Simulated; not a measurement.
CaSnO3 in the cubic perovskite structure was relaxed with 4 functionals in a PAW code, cell and atoms free, the symmetry of the start kept (meshes: PBE 6×6×6, r2SCAN 6×6×6, PBEsol 6×6×6, LDA 6×6×6). Computed, not measured; no magnetism was allowed, and whether the structure is a known phase isn't checked.

The r2SCAN result:
```cif
data_structure
_symmetry_space_group_name_H-M 'Pm-3m'
_symmetry_Int_Tables_number 221
_cell_length_a 4.0167
_cell_length_b 4.0167
_cell_length_c 4.0167
_cell_angle_alpha 90.000
_cell_angle_beta 90.000
_cell_angle_gamma 90.000
_cell_volume 64.81
loop_
_atom_site_label
_atom_site_type_symbol
_atom_site_symmetry_multiplicity
_atom_site_Wyckoff_symbol
_atom_site_fract_x
_atom_site_fract_y
_atom_site_fract_z
_atom_site_occupancy
Ca1 Ca 1 a 0.00000 0.00000 0.00000 1
Sn1 Sn 1 b 0.50000 0.50000 0.50000 1
O1 O 3 c 0.50000 0.50000 0.00000 1
```

Space group Pm-3m (No. 221), cubic; conventional cell a = 4.017 Å, 12.96 Å³ an atom. Ca is surrounded by 12 O at 2.84 Å; Sn is surrounded by 6 O at 2.01 Å; O is surrounded by 2 Sn at 2.01 Å and 4 Ca at 2.84 Å.

Task: How does the cell change with PBEsol?

Result: a = 4.019 Å; the volume differs by +0.2 % from r2SCAN's. Around Ca lie 12 O at 2.84 Å; around Sn lie 6 O at 2.01 Å; around O lie 2 Sn at 2.01 Å and 4 Ca at 2.84 Å.

Task: What lattice does LDA give?

Result: a = 3.980 Å; the volume differs by -2.7 % from r2SCAN's. Around Ca lie 12 O at 2.81 Å; around Sn lie 6 O at 1.99 Å; around O lie 2 Sn at 1.99 Å and 4 Ca at 2.81 Å.

Task: Held at the r2SCAN cell, what mean stress do LDA and PBE find, and does its sign point to their own minimum?

Result: Yes. LDA -4.60 GPa, and its relaxed volume is -2.7 % from r2SCAN's; PBE +5.46 GPa, and its relaxed volume is +3.4 % from r2SCAN's. Compression counts positive, so a positive stress asks for a larger cell.

Wall times with 5 atoms in the input: LDA single point, 1.1 s; PBE band structure, 1.6 s; PBEsol relaxation, 4 s; PBE relaxation, 4.2 s; LDA relaxation, 5.5 s; r2SCAN relaxation, 6 s. They ran on 2 threads of AMD EPYC 7R13 (Zen 3). Launch command: `dft run input.yaml --threads 2 --pin off --max-ram 20275MiB --backend cpu --events-out ev --progress --plain --runs-dir out`. The times give a sense of scale, and aren't a controlled comparison. The hosts were shared, and the program was a development build.
